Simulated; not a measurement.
Level of theory: DFT PBE, scalar-relativistic, plane waves, PAW. All cells share a 420 eV cutoff and Γ-centred k meshes spaced at most about 0.3 Å⁻¹ (about 0.25 or finer for metals, 2π included). No spin polarisation in the final relaxations.

All energies are static (0 K, no zero-point motion).

Compare these two cells of Li2NiC, each relaxed at this level.

1.

Space group P6/mmm (No. 191). a = 2.440 Å, b = 2.440 Å, c = 8.485 Å, α = 90.00°, β = 90.00°, γ = 120.00°
| atom | site | symmetry | x | y | z |
| --- | --- | --- | --- | --- | --- |
| Li | 2e | 6mm | 0.0000 | 0.0000 | 0.2663 |
| Ni | 1a | 6/mmm | 0.0000 | 0.0000 | 0.0000 |
| C | 1b | 6/mmm | 0.0000 | 0.0000 | 0.5000 |

2.

Space group R-3m:H (No. 166). a = 2.456 Å, b = 2.456 Å, c = 24.632 Å, α = 90.00°, β = 90.00°, γ = 120.00°
```tsv
atom	site	symmetry	x	y	z
Li	6c	3m	0.0000	0.0000	0.9188
Ni	3b	-3m	0.6667	0.3333	0.8333
C	3a	-3m	0.0000	0.0000	0.0000
```

**Question.** Which would you expect to be lower, and how large is the difference?

**Answer.** Cell 2 is lower, by 80 meV/atom. Cell 1 has space group P6/mmm (No. 191), 10.9 Å³/atom and no gap on its mesh; cell 2 has space group R-3m (No. 166), 10.7 Å³/atom and no gap. Counting Li or Ni atoms around C (for each partner element, those within 1.25 times its shortest distance or 1.15 times the sum of covalent radii, where it is the nearest in units of that sum or under 1.3), cell 1 and cell 2 both have C 2. Even the lower one lies +1.04 eV/atom against the reference forms of the elements (uncorrected), so neither is stable at this level. Both come from invented guesses. A third cell relaxed alike, in P-3m1, lies 0.94 eV/atom below the lower of the two.

Trial moments died out on the coarse mesh in P6/mmm and R-3m; another magnetic start might hold. Cells relaxed within their symmetry can be saddle points.

Wall times with 4 atoms in the input, where recorded: PBE single point (2 runs), 6.2 to 7 s each; PBE cell relaxation (3 runs), 21 s to 3.8 min each. They ran on one thread of Intel Xeon at 2.7 GHz. Launch command: `dft run input.yaml --threads 1 --pin off --max-ram 2560MiB --backend cpu --events-out ev --progress --plain --runs-dir out`. The times give a sense of scale, and aren't a controlled comparison. The hosts were shared with other jobs. The program was a development build.
